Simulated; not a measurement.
Level of theory: DFT PBE, scalar-relativistic, plane waves, PAW. Cutoff 420 eV, Γ-centred meshes of about 0.25 Å⁻¹ or finer for metals and 0.3 Å⁻¹ for insulators (2π included), Gaussian smearing. No spin polarisation.

All energies are static (0 K, no zero-point motion).

Compare these two cells of La4LuF3, each relaxed at this level.

1.

```
CELL_PARAMETERS angstrom
3.89243 0.00000 0.00000
-1.94621 3.37094 0.00000
0.00000 0.00000 14.68153
ATOMIC_POSITIONS crystal
La 0.33333 0.66667 0.60209
La 0.66667 0.33333 0.39791
La 0.33333 0.66667 0.19306
La 0.66667 0.33333 0.80694
Lu 0.00000 0.00000 0.00000
F 0.00000 0.00000 0.69212
F 0.00000 0.00000 0.50000
F 0.00000 0.00000 0.30788
```

2.

```
CELL_PARAMETERS angstrom
-1.87563 1.87563 14.82014
1.87563 -1.87563 14.82014
1.87563 1.87563 -14.82014
ATOMIC_POSITIONS crystal
La 0.19177 0.19177 0.00000
La 0.80823 0.80823 0.00000
La 0.59077 0.59077 0.00000
La 0.40923 0.40923 0.00000
Lu 0.00000 0.00000 0.00000
F 0.75000 0.25000 0.50000
F 0.25000 0.75000 0.50000
F 0.50000 0.50000 0.00000
```

Problem. Which is lower in energy, and by how much?

Solution. Cell 1 is lower, by 11 meV/atom. Cell 1 has space group P-3m1 (No. 164), 24.1 Å³/atom and no gap on its mesh; cell 2 has space group I4/mmm (No. 139), 26.1 Å³/atom and no gap. Counting F atoms around La and Lu (those within 1.25 times the shortest such distance or 1.15 times the sum of covalent radii; the shortest distance is added where it is long for a bond; a slash parts the counts of unlike sites), cell 1 has La 3/6, Lu 2 from 4.5 Å and cell 2 has La 1/4, Lu 4. The denser one is the lower, and pressure would at first widen the difference. In cell 1, La on its first site has 6 F at 2.61–2.70 Å; Lu has 6 La at 3.62 Å, 6 Lu at 3.89 Å and 2 F at 4.52 Å; F on a site of symmetry 3m has 3 La at 2.61 Å, 3 La at 2.81 Å, 1 F at 2.82 Å, 6 F at 3.89 Å and 1 Lu at 4.52 Å; 2 more sites not described. In cell 2, La on its first site is surrounded by 4 F at 2.55 Å; Lu has 4 F at 2.65 Å, 4 Lu at 3.75 Å and 8 La at 3.78 Å; around F on a site of symmetry -4m2 lie 4 La at 2.55 Å and 4 F at 2.65 Å; 2 more sites not described. Both come from trial cells of a structure search.

For metals, differences of a few meV/atom aren't resolved. Cells relaxed within their symmetry can be saddle points.

Of two of the runs behind this (PBE cell relaxation; inputs of 8 atoms), the shorter took 7.9 min of wall time and the longer 8.6 min, on 1 to 4 threads of Intel Xeon at 2.5 GHz (Skylake/Cascade Lake). Launch command of the longer: `dft run input.yaml --threads 1 --pin off --max-ram 2560MiB --backend cpu --events-out ev --progress --plain --runs-dir out`. The hosts were shared with other jobs. The program was a development build.
